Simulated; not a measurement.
**Structure relaxation of Tl3Te3As**

The calculation used an electronic-structure code, DFT PBE, scalar-relativistic, plane waves, PAW. Cutoff 420 eV, Γ-centred k mesh, Gaussian smearing, no spin polarisation in the final step.

Tl3Te3As was placed on the sites of a reported Ca3PCl3 cell (Pm-3m, No. 221), with As in place of P, Tl in place of Ca, Te in place of Cl, at a guessed volume.

```xyz
7
Lattice="6.0207 0.0000 0.0000 0.0000 6.0207 0.0000 0.0000 0.0000 6.0207" Properties=species:S:1:pos:R:3 pbc="T T T"
Tl    3.0104    0.0000    0.0000
Tl    0.0000    3.0104    0.0000
Tl    0.0000    0.0000    3.0104
Te    0.0000    3.0104    3.0104
Te    3.0104    0.0000    3.0104
Te    3.0104    3.0104    0.0000
As    0.0000    0.0000    0.0000
```

Cell and atoms relax at zero pressure; the relaxation can't lower the symmetry of the start.

Energies over the elements count from the elements' standard structures at the same level, with no empirical corrections.

(1) What does it relax into?

(2) What are its volume, energy, density and gap?

## Answers

(1) It keeps Pm-3m (No. 221). Conventional cell: a = 6.132 Å. Tl is coordinated by 2 As at 3.07 Å and 4 Te at 3.07 Å; Te has 4 Tl at 3.07 Å; around As lie 6 Tl at 3.07 Å.

```xyz
7
Lattice="6.1321 0.0000 0.0000 0.0000 6.1321 0.0000 0.0000 0.0000 6.1321" Properties=species:S:1:pos:R:3 pbc="T T T"
Tl    3.0661    0.0000    0.0000
Tl    0.0000    3.0661    0.0000
Tl    0.0000    0.0000    3.0661
Te    0.0000    3.0661    3.0661
Te    3.0661    0.0000    3.0661
Te    3.0661    3.0661    0.0000
As    0.0000    0.0000    0.0000
```

(2) The volume per atom is 32.94 Å³, the density is 7.71 g/cm³ and the energy over the elements is 0.21 eV/atom. The gap on the 6×6×6 mesh is 0 eV (a metal).

The final run used a 6×6×6 mesh on its 7-atom cell and 0.10 eV smearing. For metals, differences of a few meV/atom aren't resolved. Spin–orbit coupling is left out. A structure relaxed within its symmetry needn't be a true minimum. The steps took of the order of 2.1 core-minutes in all.